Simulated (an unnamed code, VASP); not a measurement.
## Two plane-wave programs on Au

```
Au
1.0
     0.00000    2.07913    2.07913
     2.07913    0.00000    2.07913
     2.07913    2.07913    0.00000
Au
1
Cartesian
  0.0000 0.0000 0.0000
```

Alike in both runs: task single point; functional PBE; k mesh 18 × 18 × 18; occupations gaussian, width 0.05 eV; no spin polarisation.

|  | VASP | unnamed code |
| --- | --- | --- |
| version | VASP 6.6.1 | unnamed code |
| potentials or method | VASP PAW PBE potentials, release 64 (Au) | scalar-relativistic, plane waves, PAW |
| plane-wave cutoff (eV) | 520 | 420 |
| valence electrons in the cell | 11 | 19 |

The unnamed code gave:

- gap on the k mesh at the Fermi level (eV): none
- pressure (GPa): 0.0

Task: What did VASP give for the same quantities?

Result: gap on the k mesh at the Fermi level (eV): none; pressure (GPa): -0.3.

A gap of «none» marks a metal or a gap that the smearing closes. The functional is the same, so the differences come from potentials, cutoffs and numerics. The two sets of potentials don't hold the same shells in valence.

Spin-orbit coupling is left out, which matters for the levels of Au.
